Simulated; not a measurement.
W started on a Si site in β-Si3N4, 42 atoms, charge 0 (first site at 0.232, 0.406, 0.417 in fractions of the cell)

All numbers come from an electronic-structure code (PAW, plane waves, no spin–orbit coupling) at the single k point (¼, ¼, ¼) without its symmetry partners. The atoms were relaxed with PBEsol in a fixed cell; other functionals are single points on those atoms unless said otherwise. The valence top and gap of the host come from its small cell on a dense mesh, with the band extrema sought between the mesh points, lined up by the mean potential, PBEsol gap 4.19 eV, HSE06 gap 5.76 eV.

Relaxed structure:

```
CELL_PARAMETERS angstrom
7.62472 0.00000 0.00000
-3.81236 6.60320 0.00000
0.00000 0.00000 8.73130
ATOMIC_POSITIONS crystal
Si 0.16893 0.76663 0.08411
Si 0.16446 0.77062 0.41747
Si 0.16898 0.76652 0.75084
Si 0.22748 0.40808 0.07479
Si 0.22761 0.40818 0.76054
Si 0.59094 0.82560 0.08379
Si 0.59794 0.83597 0.41742
Si 0.59108 0.82566 0.75094
Si 0.83409 0.23517 0.25280
Si 0.83431 0.23532 0.58186
Si 0.82158 0.23213 0.91730
Si 0.75962 0.58736 0.24912
Si 0.75969 0.58732 0.58554
Si 0.76293 0.59195 0.91735
Si 0.41305 0.17328 0.25004
Si 0.41325 0.17320 0.58510
Si 0.40362 0.17064 0.91743
W 0.28503 0.41534 0.41784
N 0.32919 0.66635 0.08397
N 0.34050 0.69260 0.41769
N 0.32929 0.66635 0.75127
N 0.67148 0.33130 0.25065
N 0.67162 0.33123 0.58386
N 0.66294 0.33265 0.91721
N 0.33421 0.02546 0.08378
N 0.32039 0.03332 0.41757
N 0.33449 0.02528 0.75130
N 0.96881 0.30286 0.08190
N 0.97753 0.29970 0.41733
N 0.96898 0.30324 0.75295
N 0.69369 0.66692 0.08347
N 0.66611 0.64432 0.41741
N 0.69410 0.66725 0.75125
N 0.67840 0.97202 0.24879
N 0.67869 0.97216 0.58590
N 0.66828 0.96916 0.91737
N 0.02194 0.70434 0.25082
N 0.02208 0.70415 0.58401
N 0.02475 0.69985 0.91745
N 0.31410 0.32944 0.22242
N 0.31470 0.32957 0.61316
N 0.29642 0.32538 0.91763
```

Chemical potentials μ are those of reference phases of the elements at zero temperature by the same functional (the usual solids, diamond for C, grey Sn, and the molecules H2, N2, O2, F2, Cl2, Br2 and S8).

```csv
functional,E(defect) − E(host) − Σ nμ + q·E_VBM (eV),monopole (eV),alignment (eV),formation energy at E_F = VBM (eV),moment (μB),"wall time, shared host"
PBEsol,5.40,0.00,0.00,5.40,0 (no spin),35 s on NVIDIA H100 (relaxation)
HSE06,5.54,0.00,0.00,5.54,0 (no spin),34 s on NVIDIA H100
```

HSE06 one-electron levels near the gap (the ten most localised at most), from the host's valence top:

| level (eV) | spin | filling | atoms sharing it | element of the atom with most weight |
| --- | --- | --- | --- | --- |
| 2.60 | both | 2.00 | 3.3 | W |
| 4.38 | both | 0.00 | 3.3 | W |
| 5.15 | both | 0.00 | 6.1 | W |
| 5.68 | both | 0.00 | 5.6 | W |

All elements are taken at their own reference at once; growth conditions shift these energies, within the limits that competing phases set.

The runs had no spin; a d shell or close levels can favour a state with a moment.

One k point and a cell of this size can leave errors of several tenths of an eV in such numbers.
